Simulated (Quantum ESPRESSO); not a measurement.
# CaO (Lime): zone-centre phonons, part 2 of 4

Aim: the zone-centre modes of CaO (Lime).

Quantum ESPRESSO 7.5; DFT LDA, scalar-relativistic, plane waves, PseudoDojo norm-conserving pseudopotentials.

So far. Step 2 (A first look): A gap of 3.5 eV opens on this mesh, so the crystal is taken as an insulator; the start stands at -7.6 GPa. Step 4 (Ground state): The cell stands at -0.001 GPa, close enough for phonons.

### Step 5. Zone-centre response

At q = 0 one unit cell holds all displacements; symmetry groups them into irreducible representations that are solved one by one. The response to a field gives ε∞ and the Born charges, which polar modes need.

Input file ph.in:

```
phonons
&INPUTPH
  prefix = 'x'
  outdir = './tmp'
  fildyn = 'g.dyn'
  tr2_ph = 1.0d-18
  epsil  = .true.
/
0.000000000000 0.000000000000 0.000000000000
```

Run with:

```sh
$ OMP_NUM_THREADS=1 mpirun -n 4 ph.x -nk 4 -in ph.in > ph.out
```

The log of the run:

```text
[banners, grids, parts of the stress and lines that vanish by symmetry left out]
[banner, memory and clock lines left out]
Program PHONON v.7.5

     ./tmp/x.save/

     IMPORTANT: XC functional enforced from input :
     Exchange-correlation= PW
                           (   1   4   0   0   0   0   0)
     Any further DFT definition will be discarded
     Please, verify this is what you really want

     G-vector sticks info

     Reading collected, re-writing distributed wavefunctions in ./tmp/

     Number and degeneracy of irreps per q-point
       N         xq(1)         xq(2)         xq(3)   N irreps
       1   0.000000000   0.000000000   0.000000000       2
        3   3

     Calculation of q =    0.0000000   0.0000000   0.0000000

     phonons

     bravais-lattice index     =            0
     lattice parameter (alat)  =       6.2858  a.u.
     unit-cell volume          =     175.6198 (a.u.)^3
     number of atoms/cell      =            2
     number of atomic types    =            2
     kinetic-energy cut-off    =      92.0000  Ry
     charge density cut-off    =     368.0000  Ry
     convergence threshold     =      1.0E-18
     beta                      =       0.7000
     number of iterations used =            4
     Exchange-correlation= PW
                           (   1   4   0   0   0   0   0)

     celldm(1)=    6.28583  celldm(2)=    0.00000  celldm(3)=    0.00000
     celldm(4)=    0.00000  celldm(5)=    0.00000  celldm(6)=    0.00000

     crystal axes: (cart. coord. in units of alat)
               a(1) = ( -0.7071  0.0000  0.7071 )
               a(2) = (  0.0000  0.7071  0.7071 )
               a(3) = ( -0.7071  0.7071  0.0000 )

     reciprocal axes: (cart. coord. in units 2 pi/alat)
               b(1) = ( -0.7071 -0.7071  0.7071 )
               b(2) = (  0.7071  0.7071  0.7071 )
               b(3) = ( -0.7071  0.7071 -0.7071 )

     Atoms inside the unit cell:

     Cartesian axes

     site n.  atom      mass           positions (alat units)
        1  Ca     40.0780   tau(    1) = (    0.00000    0.00000    0.00000  )
        2  O      15.9990   tau(    2) = (   -0.70711    0.70711    0.70711  )

     Computing dynamical matrix for
                    q = (   0.0000000   0.0000000   0.0000000 )

     49 Sym.Ops. (with q -> -q+G )

     G cutoff =  368.3103  (  20875 G-vectors)     FFT grid: ( 40, 40, 40)
     number of k points=    29
                       cart. coord. in units 2pi/alat
        k(    1) = (   0.0000000   0.0000000   0.0000000), wk =   0.0039062
        k(    2) = (  -0.0883883   0.0883883  -0.0883883), wk =   0.0312500
        k(    3) = (  -0.1767767   0.1767767  -0.1767767), wk =   0.0312500
        [... further k-points left out ...]

     PseudoPot. # 1 for Ca read from file:
     ./pseudo/Ca.upf
     Pseudo is Norm-conserving + core correction, Zval = 10.0
     Using radial grid of 1724 points,  6 beta functions with:
                l(1) =   0
                l(2) =   0
                l(3) =   1
                l(4) =   1
                l(5) =   2
                l(6) =   2

     PseudoPot. # 2 for O  read from file:
     ./pseudo/O.upf
     Pseudo is Norm-conserving + core correction, Zval =  6.0
     Using radial grid of  926 points,  5 beta functions with:
                l(1) =   0
                l(2) =   0
                l(3) =   1
                l(4) =   1
                l(5) =   2

     Mode symmetry, O_h (m-3m)  point group:

     Electric field:
     Dielectric constant
     Born effective charges as d Force / d E

     Atomic displacements:
     There are    2 irreducible representations

     Representation     1      3 modes -  To be done

     Representation     2      3 modes -  To be done

     Alpha used in Ewald sum =   2.8000

     Electric Fields Calculation

      iter #   1   av.it.:   7.1
      thresh= 1.000E-02 alpha_mix =  0.700 |ddv_scf|^2 =  3.671E-08

      iter #   2   av.it.:  12.9
      thresh= 1.916E-05 alpha_mix =  0.700 |ddv_scf|^2 =  3.990E-09

      iter #   3   av.it.:  12.7
      thresh= 6.317E-06 alpha_mix =  0.700 |ddv_scf|^2 =  1.085E-10

      iter #   4   av.it.:  12.6
      thresh= 1.042E-06 alpha_mix =  0.700 |ddv_scf|^2 =  2.443E-12

      iter #   5   av.it.:  12.3
      thresh= 1.563E-07 alpha_mix =  0.700 |ddv_scf|^2 =  6.589E-14

      iter #   6   av.it.:  12.3
      thresh= 2.567E-08 alpha_mix =  0.700 |ddv_scf|^2 =  2.442E-16

      iter #   7   av.it.:  12.3
      thresh= 1.563E-09 alpha_mix =  0.700 |ddv_scf|^2 =  1.323E-17

      iter #   8   av.it.:  12.5
      thresh= 3.638E-10 alpha_mix =  0.700 |ddv_scf|^2 =  2.027E-20

     End of electric fields calculation

          Dielectric constant in cartesian axis

          (       3.869328008      -0.000000000      -0.000000000 )
          (      -0.000000000       3.869328008      -0.000000000 )
          (      -0.000000000      -0.000000000       3.869328008 )

          Effective charges (d Force / dE) in cartesian axis without acoustic sum rule applied (asr)

           atom    1  Ca    Mean Z*:        2.37862
      Ex  (        2.37862       -0.00000       -0.00000 )
      Ey  (       -0.00000        2.37862        0.00000 )
      Ez  (       -0.00000        0.00000        2.37862 )
           atom    2  O     Mean Z*:       -2.37847
      Ex  (       -2.37847       -0.00000       -0.00000 )
      Ey  (       -0.00000       -2.37847        0.00000 )
      Ez  (       -0.00000        0.00000       -2.37847 )

          Effective charges Sum: Mean:        0.00015
              0.00015       -0.00000       -0.00000
             -0.00000        0.00015        0.00000
             -0.00000        0.00000        0.00015

          Effective charges (d Force / dE) in cartesian axis with asr applied:
           atom    1  Ca    Mean Z*:        2.37854
      E*x (        2.37854        0.00000       -0.00000 )
      E*y (        0.00000        2.37854        0.00000 )
      E*z (        0.00000        0.00000        2.37854 )
           atom    2  O     Mean Z*:       -2.37854
      E*x (       -2.37854       -0.00000        0.00000 )
      E*y (       -0.00000       -2.37854       -0.00000 )
      E*z (       -0.00000       -0.00000       -2.37854 )

     Representation #   1 modes #   1   2   3

     Self-consistent Calculation

      iter #   1   av.it.:   7.5
      thresh= 1.000E-02 alpha_mix =  0.700 |ddv_scf|^2 =  7.594E-07

      iter #   2   av.it.:  12.7
      thresh= 8.714E-05 alpha_mix =  0.700 |ddv_scf|^2 =  1.600E-08

      iter #   3   av.it.:  13.1
      thresh= 1.265E-05 alpha_mix =  0.700 |ddv_scf|^2 =  6.824E-10

      iter #   4   av.it.:  13.0
      thresh= 2.612E-06 alpha_mix =  0.700 |ddv_scf|^2 =  1.331E-11

      iter #   5   av.it.:  13.0
      thresh= 3.648E-07 alpha_mix =  0.700 |ddv_scf|^2 =  2.090E-13

      iter #   6   av.it.:  12.7
      thresh= 4.572E-08 alpha_mix =  0.700 |ddv_scf|^2 =  5.242E-16

[...]
End of self-consistent calculation

     Convergence has been achieved

     Representation #   2 modes #   4   5   6

     Self-consistent Calculation

[...]
iter #   2   av.it.:  12.9
      thresh= 1.185E-04 alpha_mix =  0.700 |ddv_scf|^2 =  1.712E-07

      iter #   3   av.it.:  12.7
      thresh= 4.138E-05 alpha_mix =  0.700 |ddv_scf|^2 =  1.428E-09

      iter #   4   av.it.:  12.5
      thresh= 3.779E-06 alpha_mix =  0.700 |ddv_scf|^2 =  4.004E-12

      iter #   5   av.it.:  12.8
      thresh= 2.001E-07 alpha_mix =  0.700 |ddv_scf|^2 =  2.073E-14

      iter #   6   av.it.:  12.6
      thresh= 1.440E-08 alpha_mix =  0.700 |ddv_scf|^2 =  1.728E-16

      iter #   7   av.it.:  13.3
      thresh= 1.315E-09 alpha_mix =  0.700 |ddv_scf|^2 =  1.001E-18

      iter #   8   av.it.:  12.8
      thresh= 1.001E-10 alpha_mix =  0.700 |ddv_scf|^2 =  5.346E-20

     End of self-consistent calculation

     Convergence has been achieved

     Number of q in the star =    1
     List of q in the star:
          1   0.000000000   0.000000000   0.000000000

          Dielectric constant in cartesian axis

          (       3.869328008      -0.000000000      -0.000000000 )
          (      -0.000000000       3.869328008      -0.000000000 )
          (      -0.000000000      -0.000000000       3.869328008 )

          Effective charges (d Force / dE) in cartesian axis without acoustic sum rule applied (asr)

           atom    1  Ca    Mean Z*:        2.37862
      Ex  (        2.37862       -0.00000       -0.00000 )
      Ey  (       -0.00000        2.37862        0.00000 )
      Ez  (       -0.00000        0.00000        2.37862 )
           atom    2  O     Mean Z*:       -2.37847
      Ex  (       -2.37847       -0.00000       -0.00000 )
      Ey  (       -0.00000       -2.37847        0.00000 )
      Ez  (       -0.00000        0.00000       -2.37847 )

          Effective charges Sum: Mean:        0.00015
              0.00015       -0.00000       -0.00000
             -0.00000        0.00015        0.00000
             -0.00000        0.00000        0.00015

          Effective charges (d Force / dE) in cartesian axis with asr applied:
           atom    1  Ca    Mean Z*:        2.37854
      E*x (        2.37854        0.00000       -0.00000 )
      E*y (        0.00000        2.37854        0.00000 )
      E*z (        0.00000        0.00000        2.37854 )
           atom    2  O     Mean Z*:       -2.37854
      E*x (       -2.37854       -0.00000        0.00000 )
      E*y (       -0.00000       -2.37854       -0.00000 )
      E*z (       -0.00000       -0.00000       -2.37854 )

     Diagonalizing the dynamical matrix

     q = (    0.000000000   0.000000000   0.000000000 )

 **************************************************************************
     freq (    1) =      -0.028903 [THz] =      -0.964104 [cm-1]
     freq (    2) =      -0.028903 [THz] =      -0.964104 [cm-1]
     freq (    3) =      -0.028903 [THz] =      -0.964104 [cm-1]
     freq (    4) =       8.720098 [THz] =     290.871154 [cm-1]
     freq (    5) =       8.720098 [THz] =     290.871154 [cm-1]
     freq (    6) =       8.720098 [THz] =     290.871154 [cm-1]
 **************************************************************************

     Mode symmetry, O_h (m-3m)  point group:

     freq (   1-   3) =         -1.0  [cm-1]   --> T_1u G_15  G_4- I
     freq (   4-   6) =        290.9  [cm-1]   --> T_1u G_15  G_4- I
```

Wall time 67 s (4 MPI ranks of Intel Xeon Platinum 8488C (Sapphire Rapids), shared host).

Read from the output:

* miss of the charge sum rule: 1.50e-4 e
* largest acoustic frequency at the zone centre before the sum rule: -0.96 cm⁻¹
* highest optical zone-centre mode (no LO-TO term): 290.9 cm⁻¹
* lowest optical zone-centre mode: 290.9 cm⁻¹
* mean high-frequency dielectric constant: 3.869
* largest Born charge in size (third of the trace): 2.379 e

Born charge (rows field, columns displacement), before the sum rule (e), principal values of the symmetric part by kind of site:

```
atom  atoms with these values    low  middle   high   mean
 Ca1                        1   2.38    2.38   2.38   2.38
  O2                        1  -2.38   -2.38  -2.38  -2.38
```

In full for Ca1:

```
2.38 0.00 0.00
0.00 2.38 0.00
0.00 0.00 2.38
```

High-frequency dielectric tensor:

```
3.87 0.00 0.00
0.00 3.87 0.00
0.00 0.00 3.87
```

The acoustic modes at Γ come out as far as 1.0 cm⁻¹ from zero, where they should vanish, a small numerical error; the Born charges miss their sum rule by 1.5e-4 e, which is good.

### Step 6. Modes with the sum rule

A rigid shift of the crystal must cost nothing, but grids and finite bases break this; the acoustic sum rule is imposed before the matrix is diagonalised again. With Born charges the intensities follow, and the static dielectric tensor.

Input file dynmat.in:

```
&INPUT
  fildyn = 'g.dyn'
  asr    = 'simple'
  fileig = 'dynmat.eig'
  lperm  = .true.
/
```

Run with:

```sh
$ dynmat.x -in dynmat.in > dynmat.out
```

The log of the run:

```text
[banner, memory and clock lines left out]
Program DYNMAT v.7.5

     Reading Dynamical Matrix from file g.dyn
     ...Force constants read
     ...epsilon and Z* read
     A direction for q was not specified:TO-LO splitting will be absent

     Polarizability (A^3 units)
     multiply by 0.511132 for Clausius-Mossotti correction
         5.942201   -0.000000   -0.000000
        -0.000000    5.942201   -0.000000
        -0.000000   -0.000000    5.942201

     IR activities are in (D/A)^2/amu units

# mode   [cm-1]    [THz]      IR
    1     -0.00   -0.0000    0.0000
    2     -0.00   -0.0000    0.0000
    3     -0.00   -0.0000    0.0000
    4    290.88    8.7204   11.4150
    5    290.88    8.7204   11.4150
    6    290.88    8.7204   11.4150

Electronic dielectric permittivity tensor (relative, adimensional)
         3.869328   -0.000000   -0.000000
        -0.000000    3.869328   -0.000000
        -0.000000   -0.000000    3.869328

 ... with zone-center polar mode contributions
        14.925956    0.000000    0.000000
         0.000000   14.925956    0.000000
         0.000000    0.000000   14.925956
```

The job ended after 0.74 s (1 thread).

This step gave:

```yaml
mean_static_dielectric_constant: 14.93
```

Unit eigenvectors of the mass-weighted matrix after the sum rule; no LO-TO term. Modes at Γ, with each element's share of the kinetic energy:

```
mode  frequency (cm⁻¹)  symmetry  Ca %  O %
   1               0.0  acoustic    71   29
   2               0.0  acoustic    71   29
   3               0.0  acoustic    71   29
   4             290.9       T1u    29   71
   5             290.9       T1u    29   71
   6             290.9       T1u    29   71
```

Displacements in mode 5 (290.9 cm⁻¹), the largest set to 1:
```
Ca1  0.00  0.00 -0.40
O2   0.00  0.00  1.00
```

Degenerate modes summed, no LO-TO term. Infrared lines, with heights relative to the strongest:

| position (cm⁻¹) | lines merged | label | IR intensity, relative |
| --- | --- | --- | --- |
| 291 | 3 | T1u | 100 |

Static dielectric tensor (ions relaxed, fixed cell):

```
14.93  0.00  0.00
 0.00 14.93  0.00
 0.00  0.00 14.93
```

The rule moves no optical mode by more than 0.1 cm⁻¹.

### Step 7. Modes along a direction of q (1 0 0)

A longitudinal polar mode sets up a macroscopic field that stiffens it; the term hangs on the direction from which q goes to zero.

Input file dynmat.in:

```
&INPUT
  fildyn = 'g.dyn'
  asr    = 'simple'
  fileig = 'dynmat.eig'
  q(1)   = 1.0
  q(2)   = 0.0
  q(3)   = 0.0
/
```

Run with:

```sh
$ dynmat.x -in dynmat.in > dynmat.out
```

The log of the run:

```text
[banner, memory and clock lines left out]
Program DYNMAT v.7.5

     Reading Dynamical Matrix from file g.dyn
     ...Force constants read
     ...epsilon and Z* read

     Polarizability (A^3 units)
     multiply by 0.511132 for Clausius-Mossotti correction
         5.942201   -0.000000   -0.000000
        -0.000000    5.942201   -0.000000
        -0.000000   -0.000000    5.942201

     IR activities are in (D/A)^2/amu units

# mode   [cm-1]    [THz]      IR
    1     -0.00   -0.0000    0.0000
    2     -0.00   -0.0000    0.0000
    3      0.00    0.0000    0.0000
    4    290.88    8.7204   11.4150
    5    290.88    8.7204   11.4150
    6    571.31   17.1273   11.4150
```

Elapsed: 0.73 s, on 1 thread.

Read from the output:

* highest mode moved by the LO-TO term: 571.3 cm⁻¹

Zone-centre frequencies as printed; negative means imaginary. Modes:

```csv
mode,frequency (cm⁻¹)
1,0
2,0
3,0
4,290.9
5,290.9
6,571.3
```

The field moves one mode, from 291 to 571 cm⁻¹; the others stay.

### Step 8. Ground state, volume × 0.94

Bonds stiffen under compression, so frequencies follow the volume; the atoms are not relaxed anew.

Input file scf.in:

```
&CONTROL
  calculation = 'scf'
  prefix      = 'x'
  outdir      = './tmp'
  pseudo_dir  = './pseudo'
  tprnfor     = .true.
  tstress     = .true.
/
&SYSTEM
  ibrav       = 0
  nat         = 2
  ntyp        = 2
  ecutwfc     = 92.0
  occupations = 'fixed'
  nbnd        = 10
/
&ELECTRONS
  conv_thr         = 1.0d-12
  mixing_beta      = 0.7
  electron_maxstep = 100
/
ATOMIC_SPECIES
 Ca     40.0780  Ca.upf
 O      15.9990  O.upf
CELL_PARAMETERS angstrom
    -2.304048509    0.000000000    2.304048509
     0.000000000    2.304048509    2.304048509
    -2.304048509    2.304048509    0.000000000
ATOMIC_POSITIONS crystal
 Ca     0.000000000   0.000000000   0.000000000
 O      0.500000000   0.500000000   0.500000000
K_POINTS automatic
 8 8 8 0 0 0
```

Run with:

```sh
$ OMP_NUM_THREADS=1 mpirun -n 4 pw.x -nk 4 -in scf.in > scf.out
```

The log of the run:

```text
[banners, grids, parts of the stress and lines that vanish by symmetry left out]
[banner, memory and clock lines left out]
Program PWSCF v.7.5

[...]
kinetic-energy cutoff     =      92.0000  Ry
     charge density cutoff     =     368.0000  Ry
     scf convergence threshold =      1.0E-12
[...]
Exchange-correlation= SLA  PW   NOGX NOGC
                           (   1   4   0   0   0   0   0)
[...]
48 Sym. Ops., with inversion, found
[...]
number of k points=    29
[...]
End of self-consistent calculation
[...]
highest occupied, lowest unoccupied level (ev):     8.8897   12.2878
!    total energy              =    -110.66420091 Ry
[...]
convergence has been achieved in  14 iterations
[...]
atom    1 type  1   force =     0.00000000    0.00000000    0.00000000
     atom    2 type  2   force =    -0.00000000   -0.00000000    0.00000000
     Total force =     0.000000     Total SCF correction =     0.000000
[...]
total   stress  (Ry/bohr**3)                   (kbar)     P=       91.51
[...]
XML data file, charge density, pseudopotentials, collected wavefunctions
```

The job ended after 5.3 s (4 MPI ranks).

Numbers from this step:

| Quantity | Value |
| --- | --- |
| volume per atom | 12.23 Å³ |
| pressure | 9.151 GPa |
| gap on the k-mesh | 3.398 eV |

(Continued in part 3 of 4.)

[Host names and launcher messages were left out of these logs when they were recorded.]

[Logs are printed without paths, hosts, clocks, repeated set-up lines and the standing remarks that a program may print on its own settings, such as how far it seeks lower states.]

[Hosts, paths, dates, database ids (printed as entryN), source tags and the programs' standing remarks are cut or masked in the printed files.]
